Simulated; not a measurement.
# GdCu₂Si₂ in the ThCr2Si2-type structure

Level of theory: DFT, PBE, scalar-relativistic, collinear spin; plane waves to 420 eV with PAW datasets, 10×10×10 k-mesh, Gaussian smearing of 0.05 eV; PAW files: the program's generated set soft_2.

```
Gd Cu Si
1.0
    -2.00586    2.00586    4.98539
     2.00586   -2.00586    4.98539
     2.00586    2.00586   -4.98539
Gd Cu Si
1 2 2
Cartesian
  0.0000 0.0000 0.0000
  0.0000 2.0059 2.4927
  2.0059 0.0000 2.4927
  0.0000 0.0000 3.8023
  0.0000 0.0000 6.1685
```

The Crystallography Open Database holds a cell of this formula and space group, from which this one stands far in volume, proportions or bonds. The database's entry of this formula in the relaxed cell's space group, I4/mmm, has axes of 3.922 × 3.922 × 9.993 Å and 15.37 Å³/atom (1988), the relaxed one 4.012 × 4.012 × 9.971 Å and 16.05.

Magnetic state: ferromagnetic, site spin moments Gd 6.96 μB.

Cell and atoms are those of this level's equilibrium.

The cell has space group I4/mmm (read at 0.01 Å). In it the stress is 0.03, 0.03, 0.00, 0.00, 0.00, 0.00 GPa and the largest force component 0.000 eV/Å. Each change below starts from this cell, without further relaxation. Stress is in GPa, positive in compression, in the order xx, yy, zz, yz, xz, xy; energies are counted from the cell above and are free energies with the smearing's entropy, which match forces and stress in a metal.

Problem. What happens when atom 4 (Si) is moved by 0.02 Å along y?

Solution. The energy changes by 1.6 meV per cell, and the force on it along the shift is -0.155 eV/Å (−F/u = 7.76 eV/Å²). Stress: 0.03, 0.04, 0.01, -0.11, 0.00, 0.00.
```
atom  Fx (eV/Å)      Fy      Fz
 Gd1      0.000   0.049   0.001
 Cu2      0.000   0.096  -0.003
 Cu3      0.000  -0.004   0.000
 Si4      0.000  -0.155   0.002
 Si5      0.000   0.015   0.000
```
In a harmonic crystal the energy would rise by −½F·u = ½ × 7.76 × 0.02² eV = 1.6 meV, which matches.

Problem. What happens when atom 2 (Cu) is moved by 0.05 Å along x?

Solution. The energy changes by 7.3 meV per cell, and the force on it along the shift is -0.294 eV/Å (−F/u = 5.89 eV/Å²). Stress: 0.12, 0.03, 0.06, 0.00, -0.44, 0.00.
```tsv
atom	Fx (eV/Å)	Fy	Fz
Gd1	0.039	0.000	0.002
Cu2	-0.294	0.000	0.018
Cu3	0.026	0.000	0.000
Si4	-0.011	0.000	-0.002
Si5	0.240	0.000	-0.019
```
In a harmonic crystal the energy would rise by −½F·u = ½ × 5.89 × 0.05² eV = 7.4 meV, which matches.

Problem. What stress follows from an engineering strain of 1 % in zz, atoms carried along?

Solution. -0.66, -0.66, -2.04, 0.00, 0.00, 0.00 GPa; the energy changes by 5.2 meV per cell.
```
atom  Fx (eV/Å)     Fy      Fz
 Gd1      0.000  0.000   0.000
 Cu2      0.000  0.000   0.000
 Cu3      0.000  0.000   0.000
 Si4      0.000  0.000   0.077
 Si5      0.000  0.000  -0.077
```
The change of the stress over the strain gives a clamped-atom stiffness of about 204 GPa for this component, a secant value that lies under the elastic constant in tension and over it in compression, by several per cent for each per cent of strain.
In a harmonic crystal the energy would rise by V(½Cε² − σ₀ε), with σ₀ the stress of the unstrained cell, = 5.1 meV, which matches.

Problem. What stress follows from an engineering strain of 3 % in zz, atoms carried along?

Solution. -1.87, -1.87, -5.81, 0.00, 0.00, 0.00 GPa; the energy changes by 44.7 meV per cell.
| atom | Fx (eV/Å) | Fy | Fz |
| --- | --- | --- | --- |
| Gd1 | 0.000 | 0.000 | 0.000 |
| Cu2 | 0.000 | 0.000 | 0.000 |
| Cu3 | 0.000 | 0.000 | 0.000 |
| Si4 | 0.000 | 0.000 | 0.192 |
| Si5 | 0.000 | 0.000 | -0.192 |
The change of the stress over the strain gives a clamped-atom stiffness of about 194 GPa for this component, a secant value that lies under the elastic constant in tension and over it in compression, by several per cent for each per cent of strain.
In a harmonic crystal the energy would rise by V(½Cε² − σ₀ε), with σ₀ the stress of the unstrained cell, = 43.7 meV, which matches.

Without a U the 4f levels of Gd lie too near the Fermi level, so their share of the states there, and what hangs on it, is overstated. These numbers lack spin–orbit coupling. The run wasn't fully tested for a lower electronic state. Site moments are of spin, integrated over atomic spheres.

The in-plane restoring force is stiffer for Si (7.76 eV/Å²) than for Cu (5.89 eV/Å²). In both cases the largest reaction falls on the Cu or Si neighbours whose bonds are stretched or compressed, while those displaced sideways hardly respond. This points to a directional Cu–Si network, probably of Si 3p and Cu 4s/4p character. Si also passes a sizeable force to Gd, which helps explain its greater stiffness.

Under tension along c, the two Si atoms are pulled towards each other, as expected if the interlayer Si–Si bond resists stretching more than the rest of the cell. Letting them relax would lower the clamped-atom stiffness.

The Gd moment fits trivalent Gd with a half-filled 4f shell. The compound is known to order antiferromagnetically, so the ferromagnetic state computed here says nothing about the ground-state order. The excess volume over the database entry lies wholly in the basal plane; PBE underbinding or the PAW datasets may be responsible.

Time and hardware: 5 timed runs behind this (inputs of 5 atoms) took 44 s to 2.6 min of wall time each (median 2.2 min), on 4 threads of AMD EPYC (Zen 3). Launch command: `dft run input.yaml --threads 4 --pin off --max-ram 8192MiB --backend cpu --events-out ev --progress --plain --runs-dir out`. The hosts were shared, and the program was a development build.
